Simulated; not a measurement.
## MgO: the change of least direct gap with volume per atom

Results calculated with an electronic-structure code, not measured. Kohn-Sham gap and band edges on the k mesh of a periodic cell at fixed atoms; k points in fractions of the reciprocal cell vectors; the gap counts as zero where a band crosses the Fermi level or it is under half the smearing width; plane waves with PAW datasets, Gamma-centred k mesh.

Cell of the first row (space group F-43m, No. 216):
```
MgO
1.0
      0.0000     2.2100     2.2100
      2.2100     0.0000     2.2100
      2.2100     2.2100     0.0000
Mg O
1 1
Direct
  0.00000 0.00000 0.00000
  0.25000 0.25000 0.25000
```

Settings of every row: functional PBE; dispersion none; spin none; wave cutoff 420 eV; k mesh 8x8x8; occupations gaussian; smearing width 0.02 eV.

Limits: semilocal functionals tend to give too small a gap; the cell comes from a prototype or a list of computed structures and needn't be the stable phase.

| row | volume per atom (Å³) | least direct gap (eV) | band gap (eV) |
| --- | --- | --- | --- |
| 1 | 10.794 | 4.227 | 4.227 |
| 2 | 11.162 | 4.021 | 4.021 |
| 3 | 11.53 | 3.831 | 3.831 |
| 4 | 11.898 | 3.65 | 3.65 |
| 5 | 12.266 | 3.482 | 3.482 |
| 6 | 12.634 | ? | ? |
| 7 | 13.002 | 3.171 | 3.171 |
| 8 | 13.492 | 2.982 | 2.982 |

Question: what least direct gap should row 6 give?

Worked fit of least direct gap. Take t = volume per atom − 12, in Å³. The shown rows have t = -1.206, -0.838, -0.47, -0.102, 0.266, 1.002, 1.492. Least squares give least direct gap = 3.6027 − 0.47062 × t + 0.03737 × t² eV; a straight line predicts inner rows, each left out in turn, worse (root mean square 0.024 against 0.0026 eV). The rows lie off it by 0.002, -0.002, -0.001, -0.001, 0.002, 0.002, -0.002. The withheld row has t = 0.634, so the fit gives 3.6027 − 0.47062 × (0.634) + 0.03737 × (0.634)² = 3.319 eV.

The calculation gave 3.322 eV. The fit lies 0.003 eV (0.24 % of the column's range) below it; its largest miss of a shown row is 0.002 eV.

The other values of row 6: band gap 3.322 eV.

Timing: 8 timed runs behind this (PBE single point; inputs of 2 atoms) took 0.98 to 13 s of wall time each (median 1 s), on one thread of Arm Neoverse V1. Launch command: `dft run input.yaml --threads 1 --pin off --max-ram 2048MiB --backend cpu --events-out ev --progress --plain --runs-dir out`. The hosts were shared with other jobs. The program was a development build.
